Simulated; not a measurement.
All numbers below come from DFT PBE, scalar-relativistic, plane waves, PAW. Settings: cutoff 420 eV, Γ-centred meshes spaced at most about 0.3 Å⁻¹, and about 0.25 Å⁻¹ or finer for metals (2π included), Gaussian smearing. No spin polarisation.

Each guess is relaxed in cell and atoms at zero pressure, on a coarse mesh first where it starts far from rest and then on a converged one. The steps can't lower the symmetry of the start, but it can rise. Energies are static (0 K, no zero-point motion).

Two unrelaxed guesses for CaSn3N2:

A.

```
Ca Sn N
1.0
     6.45940    0.00000    0.00000
    -3.22970    5.59400    0.00000
     0.00000    0.00000    3.62130
Ca Sn N
1 3 2
Direct
  0.00000 0.00000 0.50000
  0.00000 0.50000 0.00000
  0.50000 0.00000 0.00000
  0.50000 0.50000 0.00000
  0.33333 0.66667 0.50000
  0.66667 0.33333 0.50000
```

B.

```
Ca Sn N
1.0
     4.71223    0.00000    0.00000
     0.00000   12.62985    0.00000
     0.00000    0.00000    4.31448
Ca Sn N
2 6 4
Direct
  0.00000 0.00000 0.36659
  0.50000 0.50000 0.63341
  0.00000 0.17345 0.91511
  0.00000 0.82655 0.91511
  0.50000 0.32655 0.08489
  0.50000 0.67345 0.08489
  0.50000 0.00000 0.72960
  0.00000 0.50000 0.27040
  0.50000 0.16500 0.89518
  0.50000 0.83500 0.89518
  0.00000 0.33500 0.10482
  0.00000 0.66500 0.10482
```

Task: Which guess leads to the lower structure, and by how much?

Result: B ends lower, by 0.54 eV/atom. A: P6/mmm at 21.8 Å³/atom → P6/mmm at 19.7 Å³/atom; B: Pmmn at 21.4 Å³/atom → Pmmn at 20.2 Å³/atom. Counting N atoms around Ca and Sn (those within 1.25 times the shortest such distance or 1.15 times the sum of covalent radii; the shortest distance is added where it is long for a bond; a slash parts the counts of unlike sites), the end of A has Ca 6 from 3.7 Å, Sn 4 from 2.5 Å and the end of B has Ca 4, Sn 2 from 2.6 Å/3. End of A. Conventional cell: a = 6.331 Å, c = 3.411 Å. Ca is surrounded by 2 Ca at 3.41 Å, 12 Sn at 3.60 Å and 6 N at 3.66 Å; Sn is surrounded by 4 N at 2.50 Å, 4 Sn at 3.17 Å, 2 Sn at 3.41 Å and 4 Ca at 3.60 Å; N is surrounded by 6 Sn at 2.50 Å, 2 N at 3.41 Å, 3 Ca at 3.66 Å and 3 N at 3.66 Å. End of B. Conventional cell: a = 3.346 Å, b = 11.473 Å, c = 6.321 Å. Ca has 4 N at 2.45 Å, 4 Sn at 3.31–3.38 Å and 2 Ca at 3.35 Å; Sn on a site of symmetry m is surrounded by 2 N at 2.28 Å, 1 N at 2.47 Å and 1 Ca at 3.31 Å; around N lie 2 Sn at 2.28 Å, 2 Ca at 2.45 Å and 2 Sn at 2.47–2.59 Å; 1 more site not described.

Ends held by symmetry can be saddle points.
